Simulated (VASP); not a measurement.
# MgTe (P6_3/mmc) in VASP: single point with HSE06

Aim: the single point of MgTe with HSE06.

Program: VASP 6.6.1. These are calculated values, not measurements. Logs are shortened: lines on timing, memory, paths and dates and some standing lists are left out, and cuts for length are marked.

## 1. The crystal as given

The structure is hexagonal, space group P6_3/mmc (No. 194). Conventional cell: a = 4.868 Å, b = 4.868 Å, c = 6.203 Å, α = 90.00°, β = 90.00°, γ = 120.00°. Mg (site symmetry -6m2) has 5 Te at 2.81 to 3.10 Å as nearest neighbours. Around Te (site symmetry -6m2) lie 5 Mg at 2.81 to 3.10 Å.

The cell was built by a generator and needn't be a form met in nature.

## 2. Single point, HSE06

Input file POSCAR:

```
MgTe
1.0
    4.8675980312      0.0000000000      0.0000000000
   -2.4337990156      4.2154635504      0.0000000000
    0.0000000000      0.0000000000      6.2026543550
Mg Te
2 2
Direct
    0.3333333333      0.6666666667      0.2500000000
    0.6666666667      0.3333333333      0.7500000000
    0.6666666667      0.3333333333      0.2500000000
    0.3333333333      0.6666666667      0.7500000000
```

Input file INCAR.step1:

```
SYSTEM = MgTe
ALGO = Normal ; EDIFF = 1E-5
ENCUT = 520 ; GGA = PE
ISIF = 2 ; ISMEAR = 0
LASPH = .True. ; LCHARG = .False.
LREAL = .False. ; LWAVE = .True.
NBANDS = 16 ; NELM = 100
PREC = Accurate ; SIGMA = 0.01
```

Input file INCAR.step2:

```
SYSTEM = MgTe
ALGO = Normal ; EDIFF = 1E-7
ENCUT = 520 ; GGA = PE
HFSCREEN = 0.2079 ; ISIF = 2
ISMEAR = 0 ; ISTART = 1
LASPH = .True. ; LCHARG = .False.
LHFCALC = .True. ; LREAL = .False.
LWAVE = .False. ; NBANDS = 16
NELM = 100 ; PREC = Accurate
PRECFOCK = Normal ; SIGMA = 0.01
```

Input file KPOINTS:

```
k-points
0
Gamma
  6 6 2
  0 0 0
```

Potentials or basis: VASP PAW PBE potentials, release 64 (Mg, Te).

Started as:

```
$ cat potpaw_PBE.64/Mg/POTCAR potpaw_PBE.64/Te/POTCAR > POTCAR
$ cp INCAR.step1 INCAR
$ mpirun -np 1 vasp_std > vasp.out
$ cp INCAR.step2 INCAR
$ mpirun -np 1 vasp_std > vasp.out
```

OUTCAR:

```text
SYSTEM = MgTe
   EDIFF = 1E-7
   ENCUT = 520
   GGA = PE
   HFSCREEN = 0.2079
   ISIF = 2
   ISMEAR = 0
   ISTART = 1
   LASPH = .True.
   LHFCALC = .True.
   LREAL = .False.
   NELM = 100
   PREC = Accurate
   PRECFOCK = Normal

 ion  position               nearest neighbor table
   1  0.333  0.667  0.250-   3 2.81   3 2.81   3 2.81   4 3.10   4 3.10
   2  0.667  0.333  0.750-   4 2.81   4 2.81   4 2.81   3 3.10   3 3.10
   3  0.667  0.333  0.250-   1 2.81   1 2.81   1 2.81   2 3.10   2 3.10
   4  0.333  0.667  0.750-   2 2.81   2 2.81   2 2.81   1 3.10   1 3.10

  LATTYP: Found a hexagonal cell.
 ALAT       =     4.8675980312
 C/A-ratio  =     1.2742741523

  Lattice vectors:

 A1 = (   4.8675980312,   0.0000000000,   0.0000000000)
 A2 = (  -2.4337990156,   4.2154635504,   0.0000000000)
 A3 = (   0.0000000000,   0.0000000000,   6.2026543550)

Analysis of symmetry for initial positions (statically):
=====================================================================
 Subroutine PRICEL returns:
 Original cell was already a primitive cell.

 Routine SETGRP: Setting up the symmetry group for a
 hexagonal supercell.

 Subroutine GETGRP returns: Found 24 space group operations
 (whereof 12 operations were pure point group operations)
 out of a pool of 24 trial point group operations.

The static configuration has the point symmetry D_3d.
 The point group associated with its full space group is D_6h.

Analysis of symmetry for dynamics (positions and initial velocities):
=====================================================================
 Subroutine PRICEL returns:
 Original cell was already a primitive cell.

 Routine SETGRP: Setting up the symmetry group for a
 hexagonal supercell.

 Subroutine GETGRP returns: Found 24 space group operations
 (whereof 12 operations were pure point group operations)
 out of a pool of 24 trial point group operations.

The dynamic configuration has the point symmetry D_3d.
 The point group associated with its full space group is D_6h.

 Subroutine INISYM returns: Found 24 space group operations
 (whereof 12 operations are pure point group operations),
 and found     1 'primitive' translations

----------------------------------------------------------------------------------------

                                     Primitive cell

  volume of cell :     127.2734

  direct lattice vectors                    reciprocal lattice vectors
     4.867598031  0.000000000  0.000000000     0.205440136  0.118610918  0.000000000
    -2.433799016  4.215463550  0.000000000     0.000000000  0.237221835  0.000000000
     0.000000000  0.000000000  6.202654355     0.000000000  0.000000000  0.161221300
[... 92 lines left out ...]
   ISMEAR =     0;   SIGMA  =   0.01  broadening in eV -4-tet -1-fermi 0-gaus
   EFERMI_NEDOS =   21; number of points for ismear=-14 and -15
   IALGO  =     38    algorithm
   IMIX   =      1    mixing-type and parameters
     AMIX     =   0.40;   BMIX     =  1.00
     AMIX_MAG =   1.60;   BMIX_MAG =  1.00
  volume/ion in A,a.u.               =      31.82       214.72
  Fermi-wavevector in a.u.,A,eV,Ry     =   0.820104  1.549772  9.150879  0.672571
  Thomas-Fermi vector in A             =   1.931027
   LORBIT       =      0    0 simple, 1 ext, 2 COOP (PROOUT), +10 PAW based schemes
   GGA     = PE    functional components
   LHFCALC =     T    Hartree Fock is set to
   PRECFOCK=normal    Normal, Fast or Accurate (Low or Medium for compatibility)
   ENCUT4O =  -1.0   cutoff for four orbital integrals eV
   NKREDX  =     1    reduce k-point grid by
   NKREDY  =     1    reduce k-point grid by
   NKREDZ  =     1    reduce k-point grid by
   AEXX    =    0.2500 exact exchange contribution
   HFSCREEN=    0.2079 screening length (either q_TF or 0.3 A-1)
   HFSCREENC=   0.2079 screening length for correlation (either q_TF or 0.3 A-1)
   ENCUTFOCK=  -1.0 apply spherical cutoff to Coloumb kernel
   IVDW    =     0    specifies the selected vdW correction
   LEPSILON=     F    determine dielectric tensor
   LRPA    =     F    only Hartree local field effects (RPA)
 non-spin polarized calculation
 Gauss-broadening in eV      SIGMA  =   0.01
  energy-cutoff  :      520.00
  volume of cell :      127.27
 maximum number of plane-waves:      3444
  NGX = 28; NGY = 28; NGZ = 36

 number of electron      15.9999998 magnetization

 Free energy of the ion-electron system (eV)
  ---------------------------------------------------
  ext. energy  EPLUGINS =         0.00000000
  ---------------------------------------------------
  free energy    TOTEN  =       -14.76352617 eV

  energy without entropy =      -14.76352617  energy(sigma->0) =      -14.76352617

 E-fermi :   2.7745     XC(G=0):  -6.7886

 val. band max:        2.7322727323   @ k =   0.0000   0.0000   0.0000
 cond. band min:       4.0177757275   @ k =   0.0000   0.0000   0.0000
 fundamental gap:      1.2855029951
 Fermi energy:         2.7745036074

 k-point     1 :       0.0000    0.0000    0.0000
  band No.  band energies     occupation
      1      -9.5194      2.00000
      2      -8.1698      2.00000
      3      -1.4715      2.00000
      4       0.4383      2.00000
      5       0.4383      2.00000
      6       1.6598      2.00000
[... 243 lines left out ...]
      3      -1.9213      2.00000
      4      -1.9213      2.00000
      5      -0.3285      2.00000
      6      -0.3285      2.00000
[... 8 lines left out ...]
     15       9.1831      0.00000
     16       9.1831      0.00000

------------------------ aborting loop because EDIFF is reached ----------------------------------------

  FORCE on cell =-STRESS in cart. coord.  units (eV):
  Direction    XX          YY          ZZ          XY          YZ          ZX
  --------------------------------------------------------------------------------------
  -------------------------------------------------------------------------------------
  Total       -0.2355932     -0.2355932     -0.2635391      0.0000000      0.0000000      0.0000000
  in kB       -2.9657578     -2.9657578     -3.3175538      0.0000000      0.0000000      0.0000000
  external PRESSURE =      -3.0830232 kB  Pullay stress =       0.0000000 kB

 VOLUME and BASIS-vectors are now :
 -----------------------------------------------------------------------------
  energy-cutoff  :      520.00
  volume of cell :      127.27
      direct lattice vectors                 reciprocal lattice vectors
     4.867598031  0.000000000  0.000000000     0.205440136  0.118610918  0.000000000
    -2.433799016  4.215463550  0.000000000     0.000000000  0.237221835  0.000000000
     0.000000000  0.000000000  6.202654355     0.000000000  0.000000000  0.161221300

 POSITION                                       TOTAL-FORCE (eV/Angst)
 -----------------------------------------------------------------------------------
     -0.00000      2.81031      1.55066        -0.000000     -0.000000     -0.000000
      2.43380      1.40515      4.65199        -0.000000      0.000000     -0.000000
      2.43380      1.40515      1.55066         0.000000      0.000000      0.000000
     -0.00000      2.81031      4.65199        -0.000000     -0.000000     -0.000000
 -----------------------------------------------------------------------------------
    total drift:                               -0.000000      0.000000     -0.000000

  FREE ENERGIE OF THE ION-ELECTRON SYSTEM (eV)
  ---------------------------------------------------
  free  energy   TOTEN  =       -14.7635261748 eV

  energy  without entropy=      -14.7635261748  energy(sigma->0) =      -14.76352617
```

Run time: 29 min. Hardware: 1 thread of AMD EPYC 9R14 (Zen 4), shared host; peak memory 0.35 GiB.

What came out:

```yaml
Free_energy: -14.7635 eV
Pressure: -0.3 GPa
Band_gap_on_the_k_mesh: 1.29 eV, direct
```

Caveat: the k mesh is coarse (spacing up to 0.51 Å⁻¹), so the values aren't converged, least of all with exact exchange; the PAW data sets were made with another functional, which shifts forces and pressure a little; spin-orbit coupling is left out, which moves the levels of the heavy elements.
